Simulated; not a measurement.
A trial structure of GeS2 was built thus: 4-connected net, bridging atoms on its edges, bridges bent (Im-3m, No. 229). Its size is a rough estimate.

```xyz
18
Lattice="-5.5448 5.5448 5.5448 5.5448 -5.5448 5.5448 5.5448 5.5448 -5.5448" Properties=species:S:1:pos:R:3 pbc="T T T"
Ge    0.0000    5.5448    2.7724
Ge    5.5448    0.0000    2.7724
Ge    2.7724    5.5448    0.0000
Ge    0.0000    2.7724    5.5448
Ge    2.7724    0.0000    5.5448
Ge    5.5448    2.7724    0.0000
S     1.6337    5.5448    1.6337
S     0.0000    3.9111    3.9111
S    -1.6337    5.5448    1.6337
S     5.5448    1.6337   -1.6337
S     1.6337    5.5448   -1.6337
S     5.5448   -1.6337    1.6337
S     3.9111    0.0000    3.9111
S     5.5448    1.6337    1.6337
S    -1.6337    1.6337    5.5448
S     3.9111    3.9111    0.0000
S     1.6337    1.6337    5.5448
S     1.6337   -1.6337    5.5448
```

Theory: DFT PBE, scalar-relativistic, plane waves, PAW. Cutoff 420 eV, Gaussian smearing, Γ-centred meshes. Cell and atoms relax first on a coarse mesh and then on a converged one. In between, the cell is made exact in the group found at 0.06 Å. The steps can't lower the symmetry of their start. No spin polarisation.

A guess keeps its type if space group and coordination stay and the shape of the cell changes little (axis ratios within about 15 %, angles within 6°); the volume may change.

Problem. Does this structure survive the relaxation?

Solution. It keeps its type. The symmetry stays Im-3m (No. 229). The volume per atom grows by 22.4 %, from 37.9 to 46.4 Å³. The shortest distance goes from 1.99 Å (Ge–S) to 2.26 Å (Ge–S). Counting neighbours within 15 % of an atom's shortest distance, the start has Ge 4, S 2 and the end Ge 4, S 2.

The last run used a 4×4×4 mesh for its 18-atom cell and Gaussian smearing of 0.01 eV. A structure relaxed within its symmetry needn't be a true minimum.

Wall times with 18 atoms in the input, where recorded: PBE single point, 12 s; PBE cell relaxation (2 runs), 1.7 to 3.7 min each. They ran on one thread of Arm Neoverse V1. Launch command: `dft run input.yaml --threads 1 --pin off --max-ram 2560MiB --backend cpu --events-out ev --progress --plain --runs-dir out`. Each time covers all that its run computed. The hosts were shared with other jobs. The program was a development build.
